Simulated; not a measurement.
# AgAu (Fd-3m): convergence with k mesh

Aim: find how far k mesh must go before the results for AgAu settle, at r2SCAN. This setting moves, with any that are tied to it; all else stays.

Everything below comes from runs of the program. Logs are shortened: lines on timing, memory, paths and dates and some standing lists are left out, and cuts for length are marked.

## (1) The crystal as given

It takes space group Fd-3m (No. 227, cubic). The conventional cell has a = 5.667 Å, b = 5.667 Å, c = 5.667 Å, α = 90.00°, β = 90.00°, γ = 90.00°. Around Ag (site symmetry -43m) lie 4 Ag at 2.45 Å and 4 Au at 2.45 Å. Au (site symmetry -43m) is surrounded by 4 Ag at 2.45 Å and 4 Au at 2.45 Å.

The cell was built by a generator and needn't be a form met in nature.

## (2) With k mesh 3 × 3 × 3

The input, input.yaml:

```yaml
crystal:
  lattice:
    - [0.0, 2.83370717, 2.83370717]
    - [2.83370717, 0.0, 2.83370717]
    - [2.83370717, 2.83370717, 0.0]
  atoms:
    - { symbol: Ag, position: [0.5, 0.5, 0.5] }
    - { symbol: Ag, position: [0.75, 0.75, 0.75] }
    - { symbol: Au, position: [0.0, 0.0, 0.0] }
    - { symbol: Au, position: [0.25, 0.25, 0.25] }
hamiltonian:
  xc: r2scan
  pseudopotentials: { kind: paw }
kpoints:
  mp_grid: { grid: [3, 3, 3] }
scf:
  occupations: { method: gaussian, width: 0.1 }
output:
  forces: true
  stress: true
  eigenvalues: true
```

Potentials or basis: built-in PAW.

Run with:

```console
$ dft run input.yaml --threads 2 --pin off --max-ram 5632MiB --backend cpu --events-out ev --progress --plain --runs-dir out
```

Output:

```text
Warning: RAYON_NUM_THREADS=2 ignored (pool sized by the plan → 2); use --threads N
Engine: dft, aarch64-unknown-linux-gnu
Pseudopotentials: kind: paw
Pseudopotential: Ag, paw, valence charge 19, recommended cutoff 500 eV (meta_gga), Ag.paw
Pseudopotential: Au, paw, valence charge 19, recommended cutoff 500 eV (meta_gga), Au.paw
Functional definition: r2SCAN
  parameter k0 = 0.174
  parameter k1 = 0.065
  parameter a1 = 4.9479
  exchange = r2scan_x(k0 = k0, k1 = k1, a1 = a1)
  correlation = r2scan_c
Crystal: 4 atoms, lattice volume = 45.509 Å³
Basis set: ecut = 500 eV, 1139 PW (Γ), exchange–correlation on 120×120×120 points (64 copies of the dense FFT grid, shifted against one another)
Bands: 46, of which v1, the nominal top of the filled ones, is band 38 counted from 1 (37 counted from 0)
Symmetry: 48 space group operations
Space group: Fd-3m (ITA 227), of the structure as read, at distance tolerance 3.6e-5 Å
k-points: 4 of 27
Non-local potential: Ag, projectors of the file, l = 0: 3, l = 1: 2, l = 2: 2, l = 3: 1
Non-local potential: Au, projectors of the file, l = 0: 3, l = 1: 2, l = 2: 2, l = 3: 1
PAW form: soft (Blöchl's): semilocal exchange-correlation on the pseudo side does not see the compensation charge
PAW frozen core: Ag, regenerated for the run's functional (the file was generated under x = pbe(κ = 0.804, μ = 0.2195149727645171), c = pbe(β = 0.06672455060314922))
PAW frozen core: Au, regenerated for the run's functional (the file was generated under x = pbe(κ = 0.804, μ = 0.2195149727645171), c = pbe(β = 0.06672455060314922))
PAW one-centre angular grid: Ag, 590 points (default); XC on 160 Gauss nodes
PAW one-centre angular grid: Au, 590 points (default); XC on 160 Gauss nodes
Initial density: superposition of atomic densities (neutral atoms: chi_scale 0, normalization atom), corrected by the library's trained network
Initial wavefunctions: pseudopotential atomic-orbital guess
Functional: x = r2scan, c = r2scan; τ floored in thin density (d = 2e-4 eV/Å³)
SCF iter   1: F=—  HF=-41526.027261 eV  |F-HF|=—  |Δ(HF+E_count)|=         —  Δρ=1.43e-2  dr2=8.27e-2  dr2_τ=1.06e-1  ethr=1.77e-3  ⟨swp⟩=5.2  Hψ=635  notcnv=0  defer=1
preconditioner: auto → none  [insulator: Δε(μ)=1.706 eV  Ē_g=15.989 eV  σ=0.100 eV  W_gap=0.67  n_scr=14 (ndim 8)  ℏωp=36.5 eV  f_vac=0.000  D(μ)=3.82/eV (n_scr^D=58)  ε∞_Penn≈6.2]
SCF iter   2: F=—  HF=-41526.088228 eV  |F-HF|=—  |Δ(HF+E_count)|=   6.10e-2  Δρ=6.80e-3  dr2=1.64e-2  dr2_τ=5.21e-3  ethr=1.09e-4  ⟨swp⟩=2.0  Hψ=320  notcnv=0  defer=12
SCF iter   3: F=—  HF=-41526.087993 eV  |F-HF|=—  |Δ(HF+E_count)|=   2.35e-4  Δρ=3.55e-3  dr2=2.93e-3  dr2_τ=4.97e-4  ethr=2.16e-5  ⟨swp⟩=2.0  Hψ=254  notcnv=0  defer=4
automatic band count: iteration 3 solves 44 bands in place of 46: the levels show a gap, and the empty bands left out lie too high to hold charge; the band table lists the bands solved (type scf.n_extra_bands for more)
SCF iter   4: F=—  HF=-41526.088513 eV  |F-HF|=—  |Δ(HF+E_count)|=   5.20e-4  Δρ=1.51e-3  dr2=5.26e-4  dr2_τ=4.05e-5  ethr=3.85e-6  ⟨swp⟩=2.0  Hψ=229  notcnv=0  defer=4
SCF iter   5: F=—  HF=-41526.088656 eV  |F-HF|=—  |Δ(HF+E_count)|=   1.43e-4  Δρ=1.97e-4  dr2=4.81e-6  dr2_τ=1.96e-6  ethr=6.92e-7  ⟨swp⟩=2.0  Hψ=249  notcnv=0  defer=4
SCF iter   6: F=—  HF=-41526.088676 eV  |F-HF|=—  |Δ(HF+E_count)|=   1.98e-5  Δρ=5.83e-5  dr2=7.10e-7  dr2_τ=5.08e-8  ethr=6.33e-9  ⟨swp⟩=2.5  Hψ=310  notcnv=0  defer=4
SCF iter   7: F=-41526.088677 eV  HF=-41526.088677 eV  |F-HF|=2.03e-9  |Δ(HF+E_count)|=   6.12e-7  Δρ=6.42e-6  dr2=1.17e-8  dr2_τ=1.41e-9  ethr=1.32e-10  ⟨swp⟩=5.0  Hψ=771  notcnv=0
SCF 1 converged in 7 iterations: F = -41526.088677 eV  dr2 = 1.17e-8
SCF converged after 7 iterations
Free energy (F): -41526.088677 eV
Harris-Foulkes:  -41526.088677 eV  (|F-HF|=2.03e-9)
Internal energy: -41526.068122 eV  (E = F + TS)
E sigma→0 (E₀):  -41526.078399 eV
Entropy (-TS):   -0.020555 eV (-5.139 meV/atom)
Fermi energy:    32.405304 eV
--- Per-component energies (eV) ---
  E_band       = -147.035541
  E_kinetic    = 2326.457943
  E_local      = -5286.990787  (includes V_loc(G=0)·N_el)
  E_nonlocal   = 315.133311
  E_hartree    = 2599.965445
  E_xc         = -815.314528
  E_vxc        = -1171.857093  (∫ρ·V_xc dr)
  E_paw        = -27312.022900  (= ΣΔE_a)
  E_vpaw       = -1610.796108  (= ΣTr[D̂ρ^β])
  E_aug_tail   = 0.001500  (compensation charges beyond the density's cutoff)
  E_vtau       = 81.094118  (kinetic-family band-sum trace: ∫τ·v_τ [+ j·A + Jᵃ·Aᵃ] dr)
  E_ewald      = -13351.926838
  E_core_change = -1.371269  (= ΣΔE_core)
  E_smearing   = -0.020555  (= −TS)
  E_closure    = 0.000000  (closes the sum)
  Σ components = -41526.088677   (vs F -41526.088677, Δ=0.00e0)
--- Forces (eV/Å), atoms counted from 1 ---
  atom   1  Ag    -0.00000000     0.00000000     0.00000000
  atom   2  Ag    -0.00000000    -0.00000000    -0.00000000
  atom   3  Au    -0.00000000     0.00000000    -0.00000000
  atom   4  Au    -0.00000000     0.00000000     0.00000000
  max |Σ_I F_I| component: 6.01e-17 eV/Å
--- Stress (GPa, compression-positive) ---
      184.446469      -0.000000      -0.000000
       -0.000000     184.446469      -0.000000
       -0.000000       0.000000     184.446469
  P = ⅓ Tr σ = 184.4465 GPa (1844.465 kbar)
--- Band table (eV) ---
  k-point 0: bands = ["-77.6854", "-77.5908", "-64.7257", "-64.6115", "-28.8554", "-28.8554", "-28.8554", "-28.4953", "-28.4953", "-28.4953", "-27.5074", "-27.5074", "-27.5074", "-27.1884", "-27.1884", "-27.1884", "18.0647", "20.1810", "20.1810", "22.9389", "22.9389", "22.9389", "22.9597", "22.9597", "22.9597", "23.7641", "23.7641", "23.7641", "26.5478", "26.5478", "27.3491", "27.3491", "27.7730", "27.7730", "28.9001", "28.9001", "28.9001", "38.2482", "38.5275", "39.5562", "39.5562", "39.5562", "40.9793", "40.9793"]
  k-point 1: bands = ["-77.6693", "-77.6067", "-64.7067", "-64.6310", "-28.8962", "-28.8962", "-28.8564", "-28.4834", "-28.4665", "-28.4665", "-27.5013", "-27.5013", "-27.4808", "-27.2295", "-27.1811", "-27.1811", "19.9303", "21.4301", "21.4301", "21.6016", "22.3005", "22.3005", "23.1563", "23.1563", "23.2909", "23.4371", "23.4371", "24.8110", "25.9448", "26.4390", "26.4390", "27.1270", "27.1270", "27.3382", "27.3382", "28.2766", "28.2766", "32.4458", "38.6392", "38.7318", "38.7318", "39.5372", "40.0258", "40.0258"]
  k-point 2: bands = ["-77.6617", "-77.6144", "-64.6975", "-64.6403", "-28.9536", "-28.9536", "-28.7635", "-28.5554", "-28.4255", "-28.4255", "-27.4966", "-27.4966", "-27.4321", "-27.3033", "-27.1662", "-27.1662", "20.2978", "20.7772", "21.1562", "21.5432", "21.8776", "21.9055", "21.9055", "24.0274", "24.0274", "24.7782", "24.8383", "26.0591", "26.0591", "26.6098", "26.8468", "26.8468", "26.8859", "27.2922", "27.3680", "27.3935", "28.0514", "32.4876", "33.3220", "33.3220", "38.8178", "38.8508", "44.8737", "44.8737"]
  k-point 3: bands = ["-77.6498", "-77.6262", "-64.6834", "-64.6547", "-28.9486", "-28.9419", "-28.7703", "-28.6202", "-28.4218", "-28.3734", "-27.5566", "-27.5109", "-27.3801", "-27.2833", "-27.1695", "-27.1614", "20.4961", "20.9924", "21.7292", "21.7652", "22.2528", "22.6984", "22.7292", "23.1601", "24.0384", "24.0389", "24.0402", "25.7087", "25.7266", "25.7739", "25.7947", "26.6591", "27.1739", "27.4054", "27.6728", "28.0372", "29.5069", "30.5705", "30.7405", "33.8417", "38.9801", "43.4790", "44.0042", "44.7041"]
```

Wall time 1.4 s (2 threads of Arm Neoverse V1, shared host); peak memory 0.41 GiB.

What came out:

```
Free energy            : -41526.0887 eV
Pressure               : 184.4 GPa
Band gap on the k mesh : none (metal or under the smearing width)
```

## (3) With k mesh 4 × 4 × 4

Edit input.yaml of step 2 so:

```diff
@@ -14,3 +14,3 @@
 kpoints:
-  mp_grid: { grid: [3, 3, 3] }
+  mp_grid: { grid: [4, 4, 4] }
 scf:
```

Potentials or basis: built-in PAW.

Run with:

```console
$ dft run input.yaml --threads 2 --pin off --max-ram 5632MiB --backend cpu --events-out ev --progress --plain --runs-dir out
```

It took 1.9 s on 2 threads of Arm Neoverse V1, shared host; peak memory 0.42 GiB.

Results:

```yaml
Free_energy: -41526.4238 eV
Pressure: 180.8 GPa
Band_gap_on_the_k_mesh: none (metal or under the smearing width)
```

## (4) With k mesh 5 × 5 × 5

Edit input.yaml of step 3 so:

```diff
@@ -14,3 +14,3 @@
 kpoints:
-  mp_grid: { grid: [4, 4, 4] }
+  mp_grid: { grid: [5, 5, 5] }
 scf:
```

Run with:

```console
$ dft run input.yaml --threads 2 --pin off --max-ram 5632MiB --backend cpu --events-out ev --progress --plain --runs-dir out
```

Run time: 2.1 s. Hardware: 2 threads of Arm Neoverse V1, shared host; peak memory 0.42 GiB.

Results:

```
Free energy            : -41526.2814 eV
Pressure               : 181.0 GPa
Band gap on the k mesh : none (metal or under the smearing width)
```

## (5) With k mesh 6 × 6 × 6

Edit input.yaml of step 4 so:

```diff
@@ -14,3 +14,3 @@
 kpoints:
-  mp_grid: { grid: [5, 5, 5] }
+  mp_grid: { grid: [6, 6, 6] }
 scf:
```

Run with:

```console
$ dft run input.yaml --threads 2 --pin off --max-ram 5632MiB --backend cpu --events-out ev --progress --plain --runs-dir out
```

Wall time 2.7 s (2 threads of Arm Neoverse V1, shared host); peak memory 0.44 GiB.

Results:

* Free energy: -41526.3393 eV
* Pressure: 181.5 GPa
* Band gap on the k mesh: none (metal or under the smearing width)

## (6) With k mesh 7 × 7 × 7

Edit input.yaml of step 5 so:

```diff
@@ -14,3 +14,3 @@
 kpoints:
-  mp_grid: { grid: [6, 6, 6] }
+  mp_grid: { grid: [7, 7, 7] }
 scf:
```

Potentials or basis: built-in PAW.

Run with:

```console
$ dft run input.yaml --threads 2 --pin off --max-ram 5632MiB --backend cpu --events-out ev --progress --plain --runs-dir out
```

Run time: 3.2 s. Hardware: 2 threads of Arm Neoverse V1, shared host; peak memory 0.45 GiB.

Results (log left out):

| Property | Result |
| --- | --- |
| Free energy | -41526.3584 eV |
| Pressure | 180.8 GPa |
| Band gap on the k mesh | none (metal or under the smearing width) |

## (7) With k mesh 9 × 9 × 9

Edit input.yaml of step 6 so:

```diff
@@ -14,3 +14,3 @@
 kpoints:
-  mp_grid: { grid: [7, 7, 7] }
+  mp_grid: { grid: [9, 9, 9] }
 scf:
```

Run with:

```console
$ dft run input.yaml --threads 2 --pin off --max-ram 5632MiB --backend cpu --events-out ev --progress --plain --runs-dir out
```

Wall time 4.9 s (2 threads of Arm Neoverse V1, shared host); peak memory 0.48 GiB.

It converged, with:

```yaml
Free_energy: -41526.3738 eV
Pressure: 180.9 GPa
Band_gap_on_the_k_mesh: none (metal or under the smearing width)
```

## (8) With k mesh 11 × 11 × 11

Edit input.yaml of step 7 so:

```diff
@@ -14,3 +14,3 @@
 kpoints:
-  mp_grid: { grid: [9, 9, 9] }
+  mp_grid: { grid: [11, 11, 11] }
 scf:
```

Run with:

```console
$ dft run input.yaml --threads 2 --pin off --max-ram 5632MiB --backend cpu --events-out ev --progress --plain --runs-dir out
```

Wall time 7.4 s (2 threads of Arm Neoverse V1, shared host); peak memory 0.51 GiB.

The run converged. Its results:

```yaml
Free_energy: -41526.3743 eV
Pressure: 181.1 GPa
Band_gap_on_the_k_mesh: none (metal or under the smearing width)
```

## (9) With k mesh 13 × 13 × 13

Edit input.yaml of step 8 so:

```diff
@@ -14,3 +14,3 @@
 kpoints:
-  mp_grid: { grid: [11, 11, 11] }
+  mp_grid: { grid: [13, 13, 13] }
 scf:
```

Potentials or basis: built-in PAW.

Run with:

```console
$ dft run input.yaml --threads 2 --pin off --max-ram 5632MiB --backend cpu --events-out ev --progress --plain --runs-dir out
```

Wall time 11 s (2 threads of Arm Neoverse V1, shared host); peak memory 0.55 GiB.

It converged, with:

| Property | Result |
| --- | --- |
| Free energy | -41526.3697 eV |
| Pressure | 180.9 GPa |
| Band gap on the k mesh | none (metal or under the smearing width) |

## (10) Summary

| k mesh | energy less the tightest run, at zero smearing (meV/atom) | pressure (GPa) | SCF cycles | CPU time (s) | peak memory (GiB) |
| --- | --- | --- | --- | --- | --- |
| 3 × 3 × 3 | 72.16 | 184.45 | 7 | 2.5 | 0.41 |
| 4 × 4 × 4 | -12.42 | 180.84 | 7 | 3.5 | 0.42 |
| 5 × 5 × 5 | 22.61 | 180.99 | 7 | 3.9 | 0.42 |
| 6 × 6 × 6 | 8.37 | 181.46 | 7 | 5.2 | 0.44 |
| 7 × 7 × 7 | 3.30 | 180.79 | 7 | 6.1 | 0.45 |
| 9 × 9 × 9 | -0.88 | 180.86 | 7 | 9.6 | 0.48 |
| 11 × 11 × 11 | -1.39 | 181.08 | 7 | 15 | 0.51 |
| 13 × 13 × 13 | 0.00 | 180.93 | 7 | 21 | 0.55 |

Not settled before the last step: the energy (to 1 meV/atom), the pressure (to 0.1 GPa). Meshes of other sizes hit other points, so gaps and Fermi surfaces needn't settle smoothly. The tightest run that finished is the yardstick and may itself not be fully converged.

Caveats: the pressure on the cell as given is tens of GPa; the PAW data sets come from PBE, with cores solved anew for the run's functional, which leaves a small shift of forces and pressure.
